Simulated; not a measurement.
Theory: DFT PBE, scalar-relativistic, plane waves, PAW. Settings: cutoff 420 eV, Γ-centred meshes spaced at most about 0.3 Å⁻¹ (2π included), Gaussian smearing. No spin polarisation.

All energies are static (0 K, no zero-point motion).

Compare these two cells of Sn5GeSe6, each relaxed at this level.

A. Space group P4/mmm (No. 123), tetragonal, a = 4.245 Å, c = 18.000 Å. Around Sn on a site of symmetry 4mm lie 6 Se at 3.00–3.11 Å; Sn on a site of symmetry 4/mmm is surrounded by 6 Se at 3.00–3.01 Å; Sn on a second site of symmetry 4mm is surrounded by 6 Se at 2.92–3.06 Å; Ge is surrounded by 6 Se at 2.86–3.00 Å; Se on a site of symmetry 4/mmm has 6 Sn at 3.00–3.03 Å; 3 more sites not described.

B. Space group P-3m1 (No. 164), trigonal, a = 4.237 Å, c = 20.805 Å. Around Sn on a site of symmetry 3m lie 6 Se at 3.02 Å; around Sn on a second site of symmetry 3m lie 6 Se at 3.02 Å; Sn on a site of symmetry -3m has 6 Se at 3.02 Å; around Ge lie 6 Se at 2.89 Å; around Se on its first site lie 6 Sn at 3.02 Å; 2 more sites not described.

Problem. Which arrangement of the elements on these sites is preferred, and by what margin?

Solution. B is lower, by 6 meV/atom. The two share one framework of sites and differ in which element sits where. A has Sn and Ge ordered on rock salt sites, space group P4/mmm (No. 123), 27.0 Å³/atom and a gap of 0.27 eV on its mesh; B has Sn and Ge ordered on rock salt sites, space group P-3m1 (No. 164), 27.0 Å³/atom and a gap of 0.37 eV. Counting Ge or Se atoms around Sn (for each partner element, those within 1.25 times its shortest distance or 1.15 times the sum of covalent radii, where it is the nearest in units of that sum or under 1.3), A and B both have Sn 6. Both come from invented guesses.

Kohn–Sham gaps at this level usually fall short of measured ones. Cells relaxed within their symmetry can be saddle points.
